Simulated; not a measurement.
Level of theory: DFT PBE, scalar-relativistic, plane waves, PAW. Settings: cutoff 420 eV, Γ-centred meshes spaced at most about 0.3 Å⁻¹, and about 0.25 Å⁻¹ or finer for metals (2π included), Gaussian smearing. Spin is collinear.

Temperature and zero-point effects are left out.

Problem. Order these relaxed structures of EuZrF₄ by energy, lowest first, with the energy over the lowest of them.
1.
(opposed, unequal moments (Eu +6.7, Zr -0.3 μB))
```
CELL_PARAMETERS angstrom
3.78282 0.00000 0.00000
0.00000 3.78282 0.00000
0.00000 0.00000 6.17482
ATOMIC_POSITIONS crystal
Eu 0.50000 0.50000 0.00000
Zr 0.50000 0.50000 0.50000
F 0.00000 0.50000 0.70881
F 0.50000 0.00000 0.70881
F 0.00000 0.50000 0.29119
F 0.50000 0.00000 0.29119
```

2.
(opposed, unequal moments (Eu +6.7, Zr -0.9 μB))
```
CELL_PARAMETERS angstrom
4.02303 0.00000 0.00000
0.00000 4.02303 0.00000
0.00000 0.00000 5.60341
ATOMIC_POSITIONS crystal
Eu 0.00000 0.00000 0.00000
Zr 0.50000 0.50000 0.50000
F 0.50000 0.00000 0.72752
F 0.00000 0.50000 0.27248
F 0.50000 0.00000 0.27248
F 0.00000 0.50000 0.72752
```

Solution. 2 (0 meV/atom), 1 (114 meV/atom). Forms: cell 2 P4/mmm; cell 1 P4/mmm. Counting F atoms around Eu and Zr (those within 1.25 times the shortest such distance or 1.15 times the sum of covalent radii, 1.27 where that leaves under three): cell 2 has Eu 8, Zr 8; cell 1 has Eu 8, Zr 8. Both come from invented guesses.

In such compounds of Eu a zero gap at this level may well be an artefact, since no Hubbard U is applied. Another magnetic order may lie lower. Cells relaxed within their symmetry can be saddle points. Some types were kept out of the candidates beforehand, so the set may lack a known form.
